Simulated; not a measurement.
## Ti₂Sn: rattling a relaxed structure

The cell was reached from a generator's guess, though it ends in a space group that the part of the Crystallography Open Database at hand lists for this formula.

Theory: DFT PBE, scalar-relativistic, plane waves, PAW. Plane waves to 420 eV, a k mesh through Γ of 6×6×6 on the computed 6-atom cell and Gaussian smearing (0.10 eV); no spin polarisation.

The cell below (6 atoms, space group P6_3/mmc (No. 194)) is relaxed within its symmetry.

```
CELL_PARAMETERS angstrom
4.75332 0.00000 0.00000
-2.37666 4.11650 0.00000
0.00000 0.00000 5.64368
ATOMIC_POSITIONS crystal
Ti 0.00000 0.00000 0.00000
Ti 0.00000 0.00000 0.50000
Ti 0.33333 0.66667 0.75000
Ti 0.66667 0.33333 0.25000
Sn 0.33333 0.66667 0.25000
Sn 0.66667 0.33333 0.75000
```

For the test a repeat of it with 12 atoms (edges 4.75, 5.64, 8.23 Å) was strained at random (σ = 1.5 % a component), the atoms were moved at random (σ = 0.10 Å), and all was relaxed again on a coarse 6×4×4 mesh (in the run’s order of axes) with 0.20 eV smearing, with no symmetry imposed.

Question: Does it come back?

Answer: It returns, within 1 meV/atom of the unmoved cell on that mesh and with the same symmetry when read at 0.1 Å. So it is stable against the distortions that fit this cell and that this random move excites. Modes that don't fit the cell aren't tested.

Wall-clock times, where recorded: PBE single point (12 atoms), 45 s; PBE cell relaxation (2 runs, 6 to 12 atoms), 43 s to 13 min each. They ran on one thread of Arm Neoverse V1. Launch command: `dft run input.yaml --threads 1 --pin off --max-ram 2560MiB --backend cpu --events-out ev --progress --plain --runs-dir out`. The times give a sense of scale, and aren't a controlled comparison. The hosts were shared, and the program was a development build.
